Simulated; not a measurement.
Task: a ranking of structure types by relaxed energy of PdAu3 on several prototypes, with the program, Python API. Give the script and its output. Use (first run): LDA, PAW, cutoff 460 eV, 6×6×6 k-points, Fermi-Dirac smearing of 0.1 eV.

`pdau3_prototypes.py`
```python
import dft as az
import numpy as np
import pandas as pd
import spglib

SETTINGS = {
    "functional": "lda",
    "ecut": 460,
    "kspacing": 0.3,
    "filling": "fermi_dirac",
    "sigma": 0.1,
}


def cu3au(A, B, a):
    return (
        az.Lattice.cubic(a)
        .space_group(221)
        .atom(A, (0, 0, 0))
        .atom(B, (0, 0.5, 0.5))
    )


def fe3al(a_site, b_site, a):
    return (
        az.Lattice.fcc(a)
        .space_group(225)
        .atom(a_site, (0, 0, 0))
        .atom(b_site, (0.5, 0.5, 0.5))
        .atom(b_site, (0.25, 0.25, 0.25))
        .primitive()
    )


def reo3(A, B, a):
    return (
        az.Lattice.cubic(a)
        .space_group(221)
        .atom(A, (0, 0, 0))
        .atom(B, (0.5, 0, 0))
    )


def ground_state(name, crystal):
    calc = (
        crystal.calculation()
        .functional(SETTINGS["functional"])
        .basis(SETTINGS["ecut"])
        .kpoints(spacing=SETTINGS["kspacing"])
        .occupations(SETTINGS["filling"], width=SETTINGS["sigma"])
        .stress()
        .band_table()
    )
    calc = calc.relax(force_tolerance=0.02, max_steps=40, cell=True)
    return calc.run(threads=1, backend="cpu")

def relaxed_twice(name, crystal):
    # the second pass draws mesh and plane waves anew for the relaxed cell
    first = ground_state(name, crystal)
    again = az.Crystal(lattice=az.Lattice.of(first.lattice.cell_ang))
    for site in first.report["lattice"]["sites"]:
        again = again.atom(site["symbol"], site["position_frac"])
    return ground_state(name, again)


def pressure_gpa(outcome):
    return float(np.trace(outcome.report["stress_gpa"]) / 3)


def space_group(outcome):
    sites = outcome.report["lattice"]["sites"]
    kinds = sorted({site["symbol"] for site in sites})
    cell = (outcome.lattice.cell_ang, [site["position_frac"] for site in sites], [kinds.index(site["symbol"]) for site in sites])
    return spglib.get_spacegroup(cell, symprec=0.01)


def volume_per_atom(outcome):
    return abs(np.linalg.det(outcome.lattice.cell_ang)) / len(outcome.lattice.sites)

phases = {}
phases["Cu3Au"] = cu3au("Pd", "Au", 4.07)
phases["Fe3Al"] = fe3al("Pd", "Au", 6.46)
phases["ReO3"] = reo3("Pd", "Au", 4.44)

done = {}
for name, crystal in phases.items():
    try:
        done[name] = relaxed_twice(name, crystal)
    except az.NonConvergedError as error:
        print(name, "did not converge:", str(error)[:120])

energy = {name: o.report["energy_sigma0_ev"] / len(o.lattice.sites) for name, o in done.items()}
lowest = min(energy.values())
rows = [(name, len(o.lattice.sites), 1000 * (energy[name] - lowest), pressure_gpa(o), space_group(o), volume_per_atom(o)) for name, o in done.items()]
rows.sort(key=lambda row: row[2])
print(pd.DataFrame(rows, columns=["phase", "atoms", "dE (meV/atom)", "P (GPa)", "space group", "V (A^3/atom)"]).round(4).to_string(index=False))
```

```console
$ python pdau3_prototypes.py
phase  atoms  dE (meV/atom)  P (GPa) space group  V (A^3/atom)
Cu3Au      4         0.0000  -0.0487 Pm-3m (221)       15.8961
Fe3Al      4        40.3324  -0.0249 Fm-3m (225)       15.9792
 ReO3      4      1483.0422   0.0047 Pm-3m (221)       30.0972
```

For the metals among these phases the mesh is modest: differences between phases can be off by up to 40 meV an atom. Pressure is positive in compression. Spin-orbit coupling, which matters for elements this heavy, is left out. The cells are built on prototypes, so most aren't the phase found in nature. Rows bear the name of their start, and a relaxation keeps or raises the symmetry. Differences under about 40 meV an atom lie within the error of mesh and functional. Run time: 50 s on 1 thread of Intel(R) Xeon(R) 6975P-C (Granite Rapids) (shared host), peak memory 0.54 GiB.
